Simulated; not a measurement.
Runs of the program on PtRh. The structure is cubic, space group Fm-3m (No. 225). Conventional cell: a = 4.870 Å, b = 4.870 Å, c = 4.870 Å, α = 90.00°, β = 90.00°, γ = 90.00°. Rh (site symmetry m-3m) is surrounded by 6 Pt at 2.43 Å. Pt (site symmetry m-3m) has 6 Rh at 2.43 Å as nearest neighbours. The cell was built by a generator and needn't be a form met in nature.

```tsv
level	gap on the mesh (eV)	pressure (GPa)	relaxed volume (Å³/atom)
revPBE	none	0.0	17.51
LDA	none	0.0	16.16
RPBE	none	0.0	(b)
BLYP	none	0.0	(a)
PBEsol	none	0.0	16.53
```

Alike in all rows: task relaxation of cell and atoms; potentials or basis built-in PAW; no spin polarisation; cell relaxed; k mesh 9 × 9 × 9; cutoff (eV) 420; smearing fermi-dirac 0.05 eV.

Task: Estimate the missing entries.

Result: (a) 18.25; (b) 17.62.

Caveats: the plane-wave basis is chosen anew once the cell has moved, so the energies of steps on either side of that aren't comparable; the PAW data sets come from PBE, with cores solved anew for the run's functional, which leaves a small shift of forces and pressure; the volume moved by over 15 % (some runs).

A k mesh can miss the band edges, and the runs leave out spin-orbit coupling on Pt, Rh.

A gap of «none» marks a metal or a gap under the smearing width.

Runs at the PBE level aren't shown here.

Wall times with 2 atoms in the input: LDA cell relaxation, 3.9 s; PBEsol cell relaxation, 5.8 s; revPBE cell relaxation, 7 s; RPBE cell relaxation, 7.1 s; BLYP cell relaxation, 7.7 s. They ran on 2 threads of Arm Neoverse V1. This isn't a like-for-like benchmark. The hosts were shared with other jobs. The program was a development build.
